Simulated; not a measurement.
**PaSb (zincblende): equation of state and elastic constants**

One table from this session's results is given with a row withheld; the runs are named, their logs left out.

Program: an electronic-structure code. Level of theory: DFT PBE, scalar-relativistic, plane waves, PAW. These are calculated values, not measurements.

### The starting structure

Symmetry: F-43m, No. 216, cubic system. Conventional cell: a = 7.015 Å, b = 7.015 Å, c = 7.015 Å, α = 90.00°, β = 90.00°, γ = 90.00°. Around Pa (site symmetry -43m) lie 4 Sb at 3.04 Å. Sb (site symmetry -43m) is surrounded by 4 Pa at 3.04 Å.

As a file:

```cif
data_structure
_symmetry_space_group_name_H-M 'P 1'
_symmetry_Int_Tables_number 1
_cell_length_a 4.9601
_cell_length_b 4.9601
_cell_length_c 4.9601
_cell_angle_alpha 60.000
_cell_angle_beta 60.000
_cell_angle_gamma 60.000
_cell_volume 86.29
loop_
_atom_site_label
_atom_site_type_symbol
_atom_site_fract_x
_atom_site_fract_y
_atom_site_fract_z
_atom_site_occupancy
Pa1 Pa 0.00000 0.00000 0.00000 1
Sb1 Sb 0.25000 0.25000 0.25000 1
```

This cell comes from an earlier session at PBE: 43.146 Å³/atom at 0.00 GPa, on a 10×10×10 mesh.

Volume factors to run: 0.980, 1.020, 0.960, 1.040, 1.070, 1.100, 0.945.

The first run:

input.yaml reads:

```yaml
crystal:
  lattice:
    - [0.0, 3.4838122057, 3.4838122057]
    - [3.4838122057, 0.0, 3.4838122057]
    - [3.4838122057, 3.4838122057, 0.0]
  atoms:
    - { symbol: Pa, position: [0.0, 0.0, 0.0], spin: 1.53 }
    - { symbol: Sb, position: [0.25, 0.25, 0.25] }
basis:
  ecutwfc: 420
  ecutrho_ratio: 4
kpoints:
  mp_grid: { grid: [10, 10, 10] }
hamiltonian:
  xc: pbe
scf:
  occupations: { method: gaussian, width: 0.05 }
output:
  forces: true
  stress: true
  eigenvalues: true
  populations: true
magnetization:
  spin_polarized: true
```

Among the steps run: At 0.980 of the relaxed volume; Scaling the volume by 1.020; Volume × 0.960; Scaling the volume by 1.040; Volume × 1.070; Volume × 1.100; At 0.945 of the relaxed volume.

One of the session's tables, all rows but one given; the rest of the session is left out.

It belongs to the step «Energy and pressure against volume». 

```
volume (Å³/atom)  energy (meV/atom)  pressure (GPa)  moment of atom 1 (μB)
          40.773              18.70            2.67                   1.34
          41.420               9.58            1.86                   1.35
          42.283               2.28            0.88                   1.37
          43.146               0.00            0.00                   1.39
          44.009                  ?               ?                      ?
          44.872               8.48           -1.50                   1.43
          46.166              24.51           -2.42                   1.45
          47.460              46.14           -3.05                   1.49
```

Estimate the missing values for volume (Å³/atom) = 44.009.

Worked estimate for «energy (meV/atom)». A straight line through the neighbours (43.146, 0.00) and (44.872, 8.48) gives 0.00 + (8.48 − 0.00) × (44.009 − 43.146) / (44.872 − 43.146) = 4.24; a parabola fitted to 4 rows on both sides gives 2.31.

As computed: energy (meV/atom): 2.23; pressure (GPa): -0.79; moment of atom 1 (μB): 1.41. In «energy (meV/atom)» the line misses by +2.01 and the parabola by +0.08.

To keep in mind: Warnings in the runs' records: stability check not made.

Cost: 9 of the runs behind this (inputs of 2 atoms) needed 16 s to 6.9 min of wall time each (median 21 s), on 2 threads (processor not recorded). Among them: PBE single point (7 runs), 16 s to 2.8 min each; PBE elastic-constant run, 6.9 min. Each time covers all that its run computed. The program was a development build.
